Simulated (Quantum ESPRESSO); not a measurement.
# SrO, rock salt type, strained in the (001) plane, stepped through biaxial strain in the plane, part 3 of 6

What law, if any, do the results for SrO, rock salt type, strained in the (001) plane follow against biaxial strain in the plane?

Quantum ESPRESSO 7.5; plane-wave DFT, PBE, GBRV ultrasoft pseudopotentials.

So far. Step 2 (Variable-cell relaxation of the reference):  The last row is no step: it is a fresh SCF in the final cell with a new plane-wave basis, +0 meV from the row before. Step 3 (Variable-cell relaxation, -4 %):  The last row is no step: it is a fresh SCF in the final cell with a new plane-wave basis, -1 meV from the row before.

## 5. Complex band structure, -4 %

Level of this step: complex band structure by pwcond; plane-wave DFT, PBE, GBRV ultrasoft pseudopotentials (Quantum ESPRESSO).

pwcond with ikind = 0 solves for the decaying states at each energy.

Input file m0.cbs.in:

```
&inputcond
  outdir = './out'
  prefixl = 'm0.scf'
  band_file = 'm0.cbs'
  ikind = 0
  ewind = 4.0
  epsproj = 1e-05
  nz1 = 7
  energy0 = 5.55
  denergy = -0.15
/
3
  0.00000000 0.00000000 1.00000000
  0.50000000 0.00000000 1.00000000
  0.50000000 0.50000000 1.00000000
45
```

On the command line:

```bash
$ OMP_NUM_THREADS=1 mpirun -n 4 pwcond.x -in m0.cbs.in > m0.cbs.out
```

What it wrote:

```text
[banner, memory and clock lines left out]
Program PWCOND v.7.5 starts

          URL

     ./out/m0.scf.save/

     IMPORTANT: XC functional enforced from input :
     Exchange-correlation= PBE
                           (   1   4   3   4   0   0   0)
     Any further DFT definition will be discarded
     Please, verify this is what you really want

     Check: negative core charge=   -0.000003

     negative rho (up, down):  1.303E-01 0.000E+00
     Reading collected, re-writing distributed wavefunctions

===== INPUT FILE containing the left lead =====

     GEOMETRY:

     lattice parameter (alat)  =       6.6631  a.u.
     the volume                =     447.0908 (a.u.)^3
     the cross section         =      44.3969 (a.u.)^2
     l of the unit cell        =       1.5114 (alat)
     number of atoms/cell      =            4
     number of atomic types    =            2

     crystal axes: (cart. coord. in units of alat)
               a(1) = (  1.0000  0.0000  0.0000 )
               a(2) = (  0.0000  1.0000  0.0000 )
               a(3) = (  0.0000  0.0000  1.5114 )

   Cartesian axes

     site n.     atom                  positions (alat units)
          1        Sr     tau(  1)=(  0.0000  0.0000  1.5114  )
          2        O      tau(  2)=(  0.5000  0.5000  1.5114  )
          3        Sr     tau(  3)=(  0.5000  0.5000  0.7557  )
          4        O      tau(  4)=(  0.0000  0.0000  0.7557  )

     nr1s                      =           27
     nr2s                      =           27
     nr3s                      =           45
     nr1sx                     =           27
     nr2sx                     =           27
     nr3sx                     =           45
     nr1                       =           30
     nr2                       =           30
     nr3                       =           45
     nr1x                      =           30
     nr2x                      =           30
     nr3x                      =           45

 _______________________________
  Radii of nonlocal spheres:

     type       ibeta     ang. mom.          radius (alat units)
       Sr         1         0                    0.2555
       Sr         2         0                    0.2555
       Sr         3         1                    0.2555
       Sr         4         1                    0.2555
       Sr         5         2                    0.2555
       Sr         6         2                    0.2555
       O          1         0                    0.1880
       O          2         0                    0.1880
       O          3         1                    0.1880
       O          4         1                    0.1880
       O          5         2                    0.1880
----- General information -----

----- Complex band structure calculation -----

     nrx                       =           27
     nry                       =           27
     nz1                       =            7

     energy0               =         5.5E+00
     denergy               =        -1.5E-01
     nenergy               =         45
     ecut2d                =         4.0E+01
     ewind                 =         4.0E+00
     epsproj               =         1.0E-05

     number of k_|| points=    3
                       cryst. coord.
        k(    1) = (   0.0000000   0.0000000), wk =   0.3333333
        k(    2) = (   0.5000000   0.0000000), wk =   0.3333333
        k(    3) = (   0.5000000   0.5000000), wk =   0.3333333
----- Information about left lead -----

     nocros                   =           31
     noins                    =           31
     norb                     =           93
     norbf                    =           93
     nrz                      =           45

      iorb      type   ibeta   ang. mom.   m       position (alat)
        1        1       1        0        1   taunew(   1)=(  0.0000  0.0000  0.0000)
        2        1       2        0        1   taunew(   2)=(  0.0000  0.0000  0.0000)
        3        1       3        1        1   taunew(   3)=(  0.0000  0.0000  0.0000)
        4        1       3        1        2   taunew(   4)=(  0.0000  0.0000  0.0000)
        5        1       3        1        3   taunew(   5)=(  0.0000  0.0000  0.0000)
        6        1       4        1        1   taunew(   6)=(  0.0000  0.0000  0.0000)
        7        1       4        1        2   taunew(   7)=(  0.0000  0.0000  0.0000)
        8        1       4        1        3   taunew(   8)=(  0.0000  0.0000  0.0000)
        9        1       5        2        1   taunew(   9)=(  0.0000  0.0000  0.0000)
       10        1       5        2        2   taunew(  10)=(  0.0000  0.0000  0.0000)
       11        1       5        2        3   taunew(  11)=(  0.0000  0.0000  0.0000)
       12        1       5        2        4   taunew(  12)=(  0.0000  0.0000  0.0000)
       13        1       5        2        5   taunew(  13)=(  0.0000  0.0000  0.0000)
       14        1       6        2        1   taunew(  14)=(  0.0000  0.0000  0.0000)
       15        1       6        2        2   taunew(  15)=(  0.0000  0.0000  0.0000)
       16        1       6        2        3   taunew(  16)=(  0.0000  0.0000  0.0000)
       17        1       6        2        4   taunew(  17)=(  0.0000  0.0000  0.0000)
       18        1       6        2        5   taunew(  18)=(  0.0000  0.0000  0.0000)
       19        2       1        0        1   taunew(  19)=(  0.5000  0.5000  0.0000)
       20        2       2        0        1   taunew(  20)=(  0.5000  0.5000  0.0000)
       21        2       3        1        1   taunew(  21)=(  0.5000  0.5000  0.0000)
       22        2       3        1        2   taunew(  22)=(  0.5000  0.5000  0.0000)
       23        2       3        1        3   taunew(  23)=(  0.5000  0.5000  0.0000)
       24        2       4        1        1   taunew(  24)=(  0.5000  0.5000  0.0000)
       25        2       4        1        2   taunew(  25)=(  0.5000  0.5000  0.0000)
       26        2       4        1        3   taunew(  26)=(  0.5000  0.5000  0.0000)
       27        2       5        2        1   taunew(  27)=(  0.5000  0.5000  0.0000)
       28        2       5        2        2   taunew(  28)=(  0.5000  0.5000  0.0000)
       29        2       5        2        3   taunew(  29)=(  0.5000  0.5000  0.0000)
       30        2       5        2        4   taunew(  30)=(  0.5000  0.5000  0.0000)
       31        2       5        2        5   taunew(  31)=(  0.5000  0.5000  0.0000)
       32        1       1        0        1   taunew(  32)=(  0.5000  0.5000  0.7557)
       33        1       2        0        1   taunew(  33)=(  0.5000  0.5000  0.7557)
       34        1       3        1        1   taunew(  34)=(  0.5000  0.5000  0.7557)
       35        1       3        1        2   taunew(  35)=(  0.5000  0.5000  0.7557)
       36        1       3        1        3   taunew(  36)=(  0.5000  0.5000  0.7557)
       37        1       4        1        1   taunew(  37)=(  0.5000  0.5000  0.7557)
       38        1       4        1        2   taunew(  38)=(  0.5000  0.5000  0.7557)
       39        1       4        1        3   taunew(  39)=(  0.5000  0.5000  0.7557)
       40        1       5        2        1   taunew(  40)=(  0.5000  0.5000  0.7557)
       41        1       5        2        2   taunew(  41)=(  0.5000  0.5000  0.7557)
       42        1       5        2        3   taunew(  42)=(  0.5000  0.5000  0.7557)
       43        1       5        2        4   taunew(  43)=(  0.5000  0.5000  0.7557)
       44        1       5        2        5   taunew(  44)=(  0.5000  0.5000  0.7557)
       45        1       6        2        1   taunew(  45)=(  0.5000  0.5000  0.7557)
       46        1       6        2        2   taunew(  46)=(  0.5000  0.5000  0.7557)
       47        1       6        2        3   taunew(  47)=(  0.5000  0.5000  0.7557)
       48        1       6        2        4   taunew(  48)=(  0.5000  0.5000  0.7557)
       49        1       6        2        5   taunew(  49)=(  0.5000  0.5000  0.7557)
       50        2       1        0        1   taunew(  50)=(  0.0000  0.0000  0.7557)
       51        2       2        0        1   taunew(  51)=(  0.0000  0.0000  0.7557)
       52        2       3        1        1   taunew(  52)=(  0.0000  0.0000  0.7557)
       53        2       3        1        2   taunew(  53)=(  0.0000  0.0000  0.7557)
       54        2       3        1        3   taunew(  54)=(  0.0000  0.0000  0.7557)
       55        2       4        1        1   taunew(  55)=(  0.0000  0.0000  0.7557)
       56        2       4        1        2   taunew(  56)=(  0.0000  0.0000  0.7557)
       57        2       4        1        3   taunew(  57)=(  0.0000  0.0000  0.7557)
       58        2       5        2        1   taunew(  58)=(  0.0000  0.0000  0.7557)
       59        2       5        2        2   taunew(  59)=(  0.0000  0.0000  0.7557)
       60        2       5        2        3   taunew(  60)=(  0.0000  0.0000  0.7557)
       61        2       5        2        4   taunew(  61)=(  0.0000  0.0000  0.7557)
       62        2       5        2        5   taunew(  62)=(  0.0000  0.0000  0.7557)
       63        1       1        0        1   taunew(  63)=(  0.0000  0.0000  1.5114)
       64        1       2        0        1   taunew(  64)=(  0.0000  0.0000  1.5114)
       65        1       3        1        1   taunew(  65)=(  0.0000  0.0000  1.5114)
       66        1       3        1        2   taunew(  66)=(  0.0000  0.0000  1.5114)
       67        1       3        1        3   taunew(  67)=(  0.0000  0.0000  1.5114)
       68        1       4        1        1   taunew(  68)=(  0.0000  0.0000  1.5114)
       69        1       4        1        2   taunew(  69)=(  0.0000  0.0000  1.5114)
       70        1       4        1        3   taunew(  70)=(  0.0000  0.0000  1.5114)
       71        1       5        2        1   taunew(  71)=(  0.0000  0.0000  1.5114)
       72        1       5        2        2   taunew(  72)=(  0.0000  0.0000  1.5114)
       73        1       5        2        3   taunew(  73)=(  0.0000  0.0000  1.5114)
       74        1       5        2        4   taunew(  74)=(  0.0000  0.0000  1.5114)
       75        1       5        2        5   taunew(  75)=(  0.0000  0.0000  1.5114)
       76        1       6        2        1   taunew(  76)=(  0.0000  0.0000  1.5114)
       77        1       6        2        2   taunew(  77)=(  0.0000  0.0000  1.5114)
       78        1       6        2        3   taunew(  78)=(  0.0000  0.0000  1.5114)
       79        1       6        2        4   taunew(  79)=(  0.0000  0.0000  1.5114)
       80        1       6        2        5   taunew(  80)=(  0.0000  0.0000  1.5114)
       81        2       1        0        1   taunew(  81)=(  0.5000  0.5000  1.5114)
       82        2       2        0        1   taunew(  82)=(  0.5000  0.5000  1.5114)
       83        2       3        1        1   taunew(  83)=(  0.5000  0.5000  1.5114)
       84        2       3        1        2   taunew(  84)=(  0.5000  0.5000  1.5114)
       85        2       3        1        3   taunew(  85)=(  0.5000  0.5000  1.5114)
       86        2       4        1        1   taunew(  86)=(  0.5000  0.5000  1.5114)
       87        2       4        1        2   taunew(  87)=(  0.5000  0.5000  1.5114)
       88        2       4        1        3   taunew(  88)=(  0.5000  0.5000  1.5114)
       89        2       5        2        1   taunew(  89)=(  0.5000  0.5000  1.5114)
       90        2       5        2        2   taunew(  90)=(  0.5000  0.5000  1.5114)
       91        2       5        2        3   taunew(  91)=(  0.5000  0.5000  1.5114)
       92        2       5        2        4   taunew(  92)=(  0.5000  0.5000  1.5114)
       93        2       5        2        5   taunew(  93)=(  0.5000  0.5000  1.5114)
 ngper, shell number =          137          22
 ngper, n2d =          137          91
---  E-Ef =    5.5500000  k =    0.0000000   0.0000000
---  ie =          1  ik =          1
 Nchannels of the left tip =            2
 Right moving states:
   k1(2pi/a)   k2(2pi/a)   E-Ef (eV)
  -0.1970017  -0.0000000   5.5500000
   0.3488855   0.0000000   5.5500000
 Left moving states:
   k1(2pi/a)   k2(2pi/a)   E-Ef (eV)
   0.1970017  -0.0000000   5.5500000
  -0.3488855   0.0000000   5.5500000

---  E-Ef =    5.4000000  k =    0.0000000   0.0000000
---  ie =          2  ik =          1
 Nchannels of the left tip =            2
 Right moving states:
   k1(2pi/a)   k2(2pi/a)   E-Ef (eV)
  -0.2392434  -0.0000000   5.4000000
   0.3237728   0.0000000   5.4000000
 Left moving states:
   k1(2pi/a)   k2(2pi/a)   E-Ef (eV)
   0.2392434  -0.0000000   5.4000000
  -0.3237728   0.0000000   5.4000000
[... further energies and points left out ...]
---  E-Ef =   -0.9000000  k =    0.5000000   0.5000000
---  ie =         44  ik =          3
 Nchannels of the left tip =            2
 Right moving states:
   k1(2pi/a)   k2(2pi/a)   E-Ef (eV)
  -0.3134870  -0.0000000  -0.9000000
  -0.3137973   0.0000000  -0.9000000
 Left moving states:
   k1(2pi/a)   k2(2pi/a)   E-Ef (eV)
   0.3134870  -0.0000000  -0.9000000
   0.3137973   0.0000000  -0.9000000

---  E-Ef =   -1.0500000  k =    0.5000000   0.5000000
---  ie =         45  ik =          3
 Nchannels of the left tip =            2
 Right moving states:
   k1(2pi/a)   k2(2pi/a)   E-Ef (eV)
  -0.3923047  -0.0000000  -1.0500000
  -0.3927754   0.0000000  -1.0500000
 Left moving states:
   k1(2pi/a)   k2(2pi/a)   E-Ef (eV)
   0.3923047  -0.0000000  -1.0500000
   0.3927754   0.0000000  -1.0500000

Note: The following floating-point exceptions are signalling: IEEE_UNDERFLOW_FLAG
Note: The following floating-point exceptions are signalling: IEEE_UNDERFLOW_FLAG
Note: The following floating-point exceptions are signalling: IEEE_UNDERFLOW_FLAG
Note: The following floating-point exceptions are signalling: IEEE_UNDERFLOW_FLAG
```

Elapsed: 45 s, on 4 MPI ranks of Arm Neoverse V2, shared host; peak memory 0.23 GiB; 3 min of CPU time.

K across = (0, 0) in the cell's reciprocal vectors; values within 0.0025 1/Å of each other count once, columns are sorted by size at each energy, a dash where no further value was kept. The Im kz of the slowest decaying states by energy, zero at the highest filled level of the SCF mesh:

```csv
energy (eV),decay 1 (Å⁻¹),decay 2 (Å⁻¹),decay 3 (Å⁻¹)
-1.05,0.845,1.16,1.53
-0.75,0.763,1.12,1.50
-0.45,0.212,0.641,1.08
-0.15,0.083,0.297,0.35
0.00,0.039,0.136,0.326
0.15,0.169,0.351,0.399
0.45,0.212,0.391,0.542
0.90,0.247,0.434,0.615
1.20,0.26,0.456,0.635
1.50,0.267,0.474,0.644
1.80,0.269,0.489,0.646
2.10,0.266,0.501,0.642
2.40,0.258,0.511,0.565
2.70,0.245,0.474,0.519
3.00,0.225,0.358,0.525
3.30,0.174,0.198,0.529
3.60,0.157,0.532,0.573
4.05,0.533,0.537,0.921
4.35,0.509,0.532,0.875
4.65,0.477,0.53,0.828
4.95,0.44,0.527,0.78
5.25,0.399,0.522,0.731
5.55,0.349,0.515,0.681
```

K across = (1/2, 0) in the cell's reciprocal vectors; values within 0.0025 1/Å of each other count once, columns are sorted by size at each energy, a dash where no further value was kept. Table of Im kz of the slowest decaying states by energy, zero at the highest filled level of the SCF mesh:

| energy (eV) | decay 1 (Å⁻¹) | decay 2 (Å⁻¹) | decay 3 (Å⁻¹) |
| --- | --- | --- | --- |
| -1.05 | 0.437 | 0.55 | 1.90 |
| -0.75 | 0.034 | 0.607 | - |
| -0.60 | 0.168 | 0.629 | 0.65 |
| -0.30 | 0.262 | 0.659 | 0.708 |
| -0.15 | 0.29 | 0.67 | 0.728 |
| 0.00 | 0.313 | 0.679 | 0.745 |
| 0.15 | 0.331 | 0.687 | 0.758 |
| 0.30 | 0.347 | 0.692 | 0.77 |
| 0.60 | 0.372 | 0.7 | 0.787 |
| 0.75 | 0.382 | 0.703 | 0.793 |
| 1.05 | 0.398 | 0.705 | 0.803 |
| 1.20 | 0.404 | 0.705 | 0.806 |
| 1.50 | 0.415 | 0.702 | 0.81 |
| 1.65 | 0.419 | 0.7 | 0.811 |
| 1.95 | 0.425 | 0.694 | 0.811 |
| 2.10 | 0.428 | 0.69 | 0.81 |
| 2.40 | 0.43 | 0.68 | 0.807 |
| 2.55 | 0.431 | 0.675 | 0.804 |
| 2.85 | 0.431 | 0.662 | 0.798 |
| 3.00 | 0.43 | 0.654 | 0.795 |
| 3.30 | 0.427 | 0.638 | 0.786 |
| 3.45 | 0.425 | 0.629 | 0.782 |
| 3.75 | 0.42 | 0.61 | 0.771 |
| 3.90 | 0.416 | 0.599 | 0.765 |
| 4.20 | 0.407 | 0.575 | 0.752 |
| 4.35 | 0.402 | 0.561 | 0.745 |
| 4.65 | 0.39 | 0.532 | 0.73 |
| 4.80 | 0.383 | 0.516 | 0.721 |
| 5.10 | 0.367 | 0.478 | 0.704 |
| 5.25 | 0.358 | 0.457 | 0.694 |
| 5.55 | 0.337 | 0.404 | 0.674 |

K across = (1/2, 1/2) in the cell's reciprocal vectors; values within 0.0025 1/Å of each other count once, columns are sorted by size at each energy, a dash where no further value was kept. Table of Im kz of the slowest decaying states by energy, zero at the highest filled level of the SCF mesh:

```
energy (eV)  decay 1 (Å⁻¹)  decay 2 (Å⁻¹)  decay 3 (Å⁻¹)
      -1.05          0.736           1.96           2.27
      -0.75          0.633           1.94           2.25
      -0.45          0.447           1.92           2.23
      -0.15          0.158           0.54           1.89
       0.00          0.102           0.21          0.669
       0.15          0.246          0.256          0.748
       0.45          0.298          0.349          0.849
       0.90          0.348          0.385          0.942
       1.20          0.372          0.384          0.985
       1.50          0.371           0.39           1.02
       1.80          0.349          0.404           1.05
       2.10          0.318          0.414           1.07
       2.40          0.277          0.422           1.09
       2.70          0.222          0.427           1.10
       3.00          0.137          0.431           1.12
       3.30          0.432           1.13           1.59
       3.60          0.431           1.14           1.56
       4.05          0.427           1.15           1.51
       4.35          0.422           1.15           1.48
       4.65          0.416           1.16           1.45
       4.95          0.407           1.16           1.42
       5.25          0.397           1.17           1.38
       5.55          0.384           1.17           1.35
```

(Part 3 of 6 ends here.)

[Logs are printed without paths, hosts, clocks, repeated set-up lines and the standing remarks that a program may print on its own settings, such as how far it seeks lower states.]

[Hosts, paths, dates, database ids (printed as entryN), source tags and the programs' standing remarks are cut or masked in the printed files.]

[Maps of the electrostatic potential energy from the unnamed code leave out the sawtooth potential of an applied field or a dipole correction, so their vacuum need not be flat; planar profiles and work functions include it.]
